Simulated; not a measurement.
Theory: DFT PBE, scalar-relativistic, plane waves, PAW. All cells share a 420 eV cutoff and Γ-centred k meshes spaced at most about 0.3 Å⁻¹ (about 0.25 or finer for metals, 2π included). No spin polarisation.

Each guess is relaxed in cell and atoms at zero pressure, on a coarse mesh first where it starts far from rest and then on a converged one. The steps can't lower the symmetry of the start, but it can rise. Energies are static (0 K, no zero-point motion).

Two unrelaxed guesses for Mg₃ZnTe₄:

A.

Space group P3m1 (No. 156). a = 4.148 Å, b = 4.148 Å, c = 13.688 Å, α = 90.00°, β = 90.00°, γ = 120.00°
```csv
atom,site,symmetry,x,y,z
Mg,1c,3m.,0.6667,0.3333,0.0005
Mg,1c,3m.,0.6667,0.3333,0.5005
Mg,1a,3m.,0.0000,0.0000,0.7505
Zn,1a,3m.,0.0000,0.0000,0.2505
Te,1c,3m.,0.6667,0.3333,0.1870
Te,1c,3m.,0.6667,0.3333,0.6870
Te,1a,3m.,0.0000,0.0000,0.4370
Te,1a,3m.,0.0000,0.0000,0.9370
```

B.

Space group Pm-3m (No. 221). a = 5.886 Å, b = 5.886 Å, c = 5.886 Å, α = 90.00°, β = 90.00°, γ = 90.00°
```json
{"atom": "Mg", "site": "3c", "symmetry": "4/mm.m", "x": "0.5000", "y": "0.0000", "z": "0.5000"}
{"atom": "Zn", "site": "1a", "symmetry": "m-3m", "x": "0.0000", "y": "0.0000", "z": "0.0000"}
{"atom": "Te", "site": "1b", "symmetry": "m-3m", "x": "0.5000", "y": "0.5000", "z": "0.5000"}
{"atom": "Te", "site": "3d", "symmetry": "4/mm.m", "x": "0.0000", "y": "0.5000", "z": "0.0000"}
```

Question: Where do they end, and which end is lower?

Answer: A ends lower, by 125 meV/atom. A: P3m1 at 25.5 Å³/atom → P3m1 at 33.2 Å³/atom; B: Pm-3m at 25.5 Å³/atom → Pm-3m at 26.1 Å³/atom. Counting Te atoms around Mg and Zn (those within 1.25 times the shortest such distance or 1.15 times the sum of covalent radii), the end of A has Mg 4, Zn 4 and the end of B has Mg 6, Zn 6. End of A. Conventional cell: a = 4.538 Å, c = 14.911 Å. Around Mg on its first site lie 4 Te at 2.80–2.83 Å; around Zn lie 4 Te at 2.69–2.75 Å; Te on its first site has 3 Zn at 2.75 Å and 1 Mg at 2.83 Å; 5 more sites not described. End of B. Conventional cell: a = 5.933 Å. Mg is surrounded by 6 Te at 2.97 Å; Zn has 6 Te at 2.97 Å; Te on a site of symmetry m-3m is surrounded by 6 Mg at 2.97 Å; 1 more site not described.

Ends held by symmetry can be saddle points. Neither end is the lowest form computed: that has Mg and Zn ordered on zinc blende sites, space group P-4m2 (No. 115) and lies 3 meV/atom below the better end. These runs have no spin–orbit coupling, which can matter for Te. Some structure types and database cells were kept out of the candidates from the start, so a known form may be missing.
